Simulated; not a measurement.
Theory: DFT PBE, scalar-relativistic, plane waves, PAW. All cells share a 420 eV cutoff and Γ-centred k meshes spaced at most about 0.3 Å⁻¹ (about 0.25 or finer for metals, 2π included). Collinear spin in cells that started with moments and kept them past the coarse steps, no spin elsewhere.

Temperature and zero-point effects are left out.

Two forms of CrWN2 were relaxed alike.

A. (site moments Cr 1.8; W -0.2 μB)

```
Cr W N
1.0
    -1.99926    1.99926    2.94227
     1.99926   -1.99926    2.94227
     1.99926    1.99926   -2.94227
Cr W N
1 1 2
Direct
  0.00000 0.00000 0.00000
  0.50000 0.50000 0.00000
  0.50000 0.00000 0.50000
  0.00000 0.50000 0.50000
```

B. (site moments under 0.1 μB)

```
Cr W N
1.0
     2.80166    0.00000    0.00000
    -1.40083    2.42631    0.00000
     0.00000    0.00000    5.43740
Cr W N
1 1 2
Direct
  0.00000 0.00000 0.50000
  0.00000 0.00000 0.00000
  0.33333 0.66667 0.73331
  0.66667 0.33333 0.26669
```

Question: Which would you expect to be lower, and how large is the difference?

Answer: B is lower, by 0.33 eV/atom. A has space group I4/mmm (No. 139), 11.8 Å³/atom and no gap on its mesh; B has space group P-3m1 (No. 164), 9.2 Å³/atom and no gap. Counting N atoms around Cr and W (those within 1.25 times the shortest such distance or 1.15 times the sum of covalent radii, 1.27 where that leaves under three), A has Cr 4, W 4 and B has Cr 6, W 6. Their magnetic states differ too. The denser one is the lower, and pressure would at first widen the difference. In A, Cr is surrounded by 4 N at 2.00 Å and 6 W at 2.83–2.94 Å; W is surrounded by 4 N at 2.00 Å and 6 Cr at 2.83–2.94 Å; around N lie 2 Cr at 2.00 Å and 2 W at 2.00 Å. In B, Cr has 6 N at 2.06 Å and 2 W at 2.72 Å; W has 6 N at 2.17 Å, 2 Cr at 2.72 Å and 6 W at 2.80 Å; around N lie 3 Cr at 2.06 Å and 3 W at 2.17 Å. Both come from invented guesses.

These runs have no spin–orbit coupling, which can matter for W. The magnetic state reached may not be the lowest. Cells relaxed within their symmetry can be saddle points. Some candidate types were left out of the draw beforehand, so a known form may be missing.

Of two of the runs behind this (PBE cell relaxation; inputs of 4 atoms), the shorter took 3.3 min of wall time and the longer 3.4 min, on one thread of Arm Neoverse V2. Launch command: `dft run input.yaml --threads 1 --pin off --max-ram 2560MiB --backend cpu --events-out ev --progress --plain --runs-dir out`. The hosts were shared with other jobs. The program was a development build.
